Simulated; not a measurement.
# BeH₂ (C2)

Level of theory: DFT PBE, scalar-relativistic, plane waves, PAW.

Settings: cutoff 420 eV, Γ-centred mesh 6×6×6 on the computed 12-atom cell, Gaussian smearing of 0.02 eV; no spin polarisation.

The structure is relaxed at this level of theory with its symmetry kept, and needn't be the ground state of this composition.

```cif
data_structure
_symmetry_space_group_name_H-M 'C2'
_symmetry_Int_Tables_number 5
_cell_length_a 6.4769
_cell_length_b 6.2898
_cell_length_c 5.7265
_cell_angle_alpha 90.000
_cell_angle_beta 124.386
_cell_angle_gamma 90.000
_cell_volume 192.52
loop_
_atom_site_label
_atom_site_type_symbol
_atom_site_symmetry_multiplicity
_atom_site_Wyckoff_symbol
_atom_site_fract_x
_atom_site_fract_y
_atom_site_fract_z
_atom_site_occupancy
Be1 Be 4 c 0.70790 0.94317 0.74531 1
Be2 Be 4 c 0.90540 0.05169 0.25164 1
H1 H 2 b 0.00000 0.53976 0.50000 1
H2 H 4 c 0.19838 0.45833 0.99204 1
H3 H 4 c 0.88367 0.09390 0.75815 1
H4 H 4 c 0.73539 0.72075 0.71902 1
H5 H 2 b 0.00000 0.91745 0.50000 1
```

```json
{
 "Space group": "C2 (No. 5)",
 "Volume per atom": "54.1 bohr³",
 "Formation energy from the elements' standard states (uncorrected)": "+0.002 eV/atom",
 "Kohn–Sham band gap": "4.32 eV",
 "Orbital (Löwdin) character of the top 1 eV of the valence band": "H 1s 91 %, unprojected 8 %"
}
```

The cell was found from a structure generator's guess, not taken from experiment. Kohn–Sham gaps at this level usually fall short of measured ones.

Wall time of the runs with 12 atoms in the input, where recorded: PBE cell relaxation, 12 s; PBE single point, 18 s. They ran on 4 threads of Arm Neoverse V2. Launch command: `dft run input.yaml --threads 4 --pin off --max-ram 8192MiB --backend cpu --events-out ev --progress --plain --runs-dir out`. The times give a sense of scale, and aren't a controlled comparison. The hosts were shared with other jobs. The program was a development build.
